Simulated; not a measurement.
Level of theory: DFT PBE, scalar-relativistic, plane waves, PAW. All cells share a 420 eV cutoff and Γ-centred k meshes spaced at most about 0.3 Å⁻¹ (about 0.25 or finer for metals, 2π included). No spin polarisation in the final relaxations.

These are static total energies at zero pressure. All come from trial cells, and lower structures may exist.

Question: Which of these relaxed structures of Zn₃S₂O is the lowest in energy?
A. Space group I-4m2 (No. 119), tetragonal, a = 3.687 Å, c = 15.160 Å. Zn on a site of symmetry 2mm is surrounded by 2 O at 2.08 Å and 2 S at 2.32 Å; Zn on a site of symmetry -4m2 is surrounded by 4 S at 2.33 Å; S has 4 Zn at 2.32–2.33 Å; O has 4 Zn at 2.08 Å.
B. Space group P3m1 (No. 156), trigonal, a = 3.671 Å, c = 8.959 Å. Zn on its first site has 3 O at 2.18 Å and 1 S at 2.33 Å; Zn on its second site has 1 O at 1.98 Å and 3 S at 2.30 Å; around S on its first site lie 4 Zn at 2.30–2.33 Å; O has 1 Zn at 1.98 Å and 3 Zn at 2.18 Å; 2 more sites not described.
C. Space group I4/mmm (No. 139), tetragonal, a = 3.489 Å, c = 15.318 Å. Zn on a site of symmetry 4mm is surrounded by 1 O at 2.00 Å and 4 S at 2.49 Å; Zn on a site of symmetry 4/mmm is surrounded by 2 S at 2.35 Å and 4 O at 2.47 Å; around S lie 1 Zn at 2.35 Å and 4 Zn at 2.49 Å; O is surrounded by 2 Zn at 2.00 Å and 4 Zn at 2.47 Å.

Answer: A. It has S and O ordered on zinc blende sites, space group I-4m2 (No. 119); the next, B, with S and O ordered on zinc blende sites, space group P3m1 (No. 156), lies 36 meV/atom higher. Counting O or S atoms around Zn (for each partner element, those within 1.25 times its shortest distance or 1.15 times the sum of covalent radii, where it is the nearest in units of that sum or under 1.3), the lowest and the next both have Zn 4.

Weakly bound directions are ill-defined at this level, which has no dispersion term (I4/mmm), and this can change margins and order among such cells. Cells relaxed within their symmetry can be saddle points. Some types were kept out of the candidates beforehand, so the set may lack a known form.

Time and hardware: 3 of the runs behind this (PBE cell relaxation; inputs of 6 atoms) needed 3.5 to 17 min of wall time each, on one thread of Intel Xeon at 2.5 GHz (Skylake/Cascade Lake). Launch command: `dft run input.yaml --threads 1 --pin off --max-ram 2560MiB --backend cpu --events-out ev --progress --plain --runs-dir out`. The hosts were shared with other jobs. The program was a development build.
